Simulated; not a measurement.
Theory: DFT PBE, scalar-relativistic, plane waves, PAW. All cells share a 420 eV cutoff and Γ-centred k meshes spaced at most about 0.3 Å⁻¹ (about 0.25 or finer for metals, 2π included). No spin polarisation.

Temperature and zero-point effects are left out.

Compare these two cells of Zr2BW5, each relaxed at this level.

1.

```cif
data_structure
_symmetry_space_group_name_H-M 'P-3m1'
_symmetry_Int_Tables_number 164
_cell_length_a 3.1479
_cell_length_b 3.1479
_cell_length_c 15.7283
_cell_angle_alpha 90.000
_cell_angle_beta 90.000
_cell_angle_gamma 120.000
_cell_volume 134.97
loop_
_atom_site_label
_atom_site_type_symbol
_atom_site_symmetry_multiplicity
_atom_site_Wyckoff_symbol
_atom_site_fract_x
_atom_site_fract_y
_atom_site_fract_z
_atom_site_occupancy
Zr1 Zr 2 d 0.33333 0.66667 0.09453 1
B1 B 1 a 0.00000 0.00000 0.00000 1
W1 W 2 d 0.33333 0.66667 0.63136 1
W2 W 1 b 0.00000 0.00000 0.50000 1
W3 W 2 c 0.00000 0.00000 0.24536 1
```

2.

```cif
data_structure
_symmetry_space_group_name_H-M 'I4/mcm'
_symmetry_Int_Tables_number 140
_cell_length_a 10.3538
_cell_length_b 10.3538
_cell_length_c 5.0995
_cell_angle_alpha 90.000
_cell_angle_beta 90.000
_cell_angle_gamma 90.000
_cell_volume 546.67
loop_
_atom_site_label
_atom_site_type_symbol
_atom_site_symmetry_multiplicity
_atom_site_Wyckoff_symbol
_atom_site_fract_x
_atom_site_fract_y
_atom_site_fract_z
_atom_site_occupancy
Zr1 Zr 8 h 0.17206 0.67206 0.00000 1
B1 B 4 a 0.00000 0.00000 0.75000 1
W1 W 16 k 0.32135 0.44004 0.00000 1
W2 W 4 b 0.00000 0.50000 0.25000 1
```

Question: Which is lower in energy, and by how much?

Answer: Cell 1 is lower, by 32 meV/atom. Cell 1 has space group P-3m1 (No. 164), 16.9 Å³/atom and no gap on its mesh; cell 2 has space group I4/mcm (No. 140), 17.1 Å³/atom and no gap. Counting W or Zr atoms around B (for each partner element, those within 1.25 times its shortest distance or 1.15 times the sum of covalent radii, where it is the nearest in units of that sum or under 1.3), cell 1 has B 6 and cell 2 has B 8. Even the lower one lies +0.39 eV/atom against the reference forms of the elements (uncorrected), so neither is stable at this level. In cell 1, Zr is surrounded by 3 B at 2.35 Å, 3 W at 2.99 Å, 6 Zr at 3.15 Å and 3 Zr at 3.49 Å; B has 6 Zr at 2.35 Å; W on a site of symmetry 3m has 6 W at 2.66–2.75 Å and 6 W at 3.15 Å; 2 more sites not described. In cell 2, Zr is surrounded by 6 W at 2.78–2.86 Å, 4 W at 3.20 Å and 2 Zr at 3.42 Å; B has 8 W at 2.33 Å and 2 B at 2.55 Å; W on a site of symmetry m is surrounded by 2 B at 2.33 Å, 4 W at 2.76–2.84 Å, 2 Zr at 2.78–2.86 Å, 2 W at 3.09 Å and 2 Zr at 3.20 Å; 1 more site not described. Both come from invented guesses. The lowest form computed isn't among them: it has space group I4/mmm (No. 139), 16.6 Å³/atom and lies 0.42 eV/atom below the best shown.

Spin–orbit coupling, which can matter for W, is left out. Cells relaxed within their symmetry can be saddle points. Some types were kept out of the candidates beforehand, so the set may lack a known form.
